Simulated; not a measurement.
Elements on the sites of an ideal fcc lattice, at a guessed lattice constant:

```
Cu Ru Ir Pt
1.0
    -5.73538    3.82358    1.91179
     5.73538    3.82358   -1.91179
    -1.91179   -3.82358   -5.73538
Cu Ru Ir Pt
5 5 5 5
Direct
  0.30000 0.10000 0.40000
  0.00000 0.00000 0.00000
  0.50000 0.50000 0.00000
  0.90000 0.30000 0.20000
  0.95000 0.65000 0.10000
  0.10000 0.70000 0.80000
  0.25000 0.75000 0.50000
  0.65000 0.55000 0.70000
  0.85000 0.95000 0.30000
  0.45000 0.15000 0.10000
  0.05000 0.35000 0.90000
  0.15000 0.05000 0.70000
  0.20000 0.40000 0.60000
  0.40000 0.80000 0.20000
  0.80000 0.60000 0.40000
  0.55000 0.85000 0.90000
  0.60000 0.20000 0.80000
  0.70000 0.90000 0.60000
  0.35000 0.45000 0.30000
  0.75000 0.25000 0.50000
```

Cell and atoms were relaxed without symmetry on coarser meshes and computed once more. The calculation used an electronic-structure code, DFT PBE, scalar-relativistic, plane waves, PAW.

Settings: cutoff 420 eV, Γ-centred mesh 6×6×6 on the computed 20-atom cell, Gaussian smearing of 0.10 eV; no spin polarisation.

The relaxation ran on 2×2×2 (shifted) k points with a smearing of 0.1 eV, from sites shaken by 0.02 Å.

Problem. What does the relaxation give?

Solution. A volume of 14.11 Å³/atom and no gap on the mesh. It lies 0.10 eV/atom above the elements' standard states (static lattices, no corrections for gases). The atoms leave their sites by 0.06 Å (root mean square) and 0.09 Å at most, and the cell stretches by up to 0.6 % at fixed volume.

```
CELL_PARAMETERS angstrom
-5.73469 3.84497 1.92536
5.75195 3.86683 -1.91730
-1.91370 -3.86626 -5.73991
ATOMIC_POSITIONS crystal
Cu 0.29034 0.08957 0.39331
Cu 0.00118 0.99472 0.00209
Cu 0.50678 0.50280 0.00297
Cu 0.90129 0.30770 0.19954
Cu 0.94828 0.65502 0.10238
Ru 0.10883 0.70234 0.79950
Ru 0.24328 0.74674 0.50087
Ru 0.65020 0.54738 0.69201
Ru 0.85269 0.95439 0.30775
Ru 0.44169 0.13724 0.09332
Ir 0.05790 0.35930 0.90061
Ir 0.15440 0.05104 0.70275
Ir 0.19965 0.39953 0.59981
Ir 0.39154 0.79927 0.19545
Ir 0.80612 0.61154 0.40643
Pt 0.56173 0.85298 0.90884
Pt 0.60305 0.21023 0.80577
Pt 0.70321 0.90261 0.60157
Pt 0.34172 0.43533 0.29224
Pt 0.74559 0.25390 0.49167
```

The final mesh leaves forces up to 0.22 eV/Å and stresses up to 1.5 GPa: the relaxation ran on a coarser mesh, so the cell's shape, its bonds and its energy belong partly to that mesh.

Spin-orbit coupling is left out, which matters for the bands of heavy elements.

Cost: 2 runs of about 26 core-minutes in all (earlier runs that led there not counted), on Arm Neoverse V2 (shared hosts).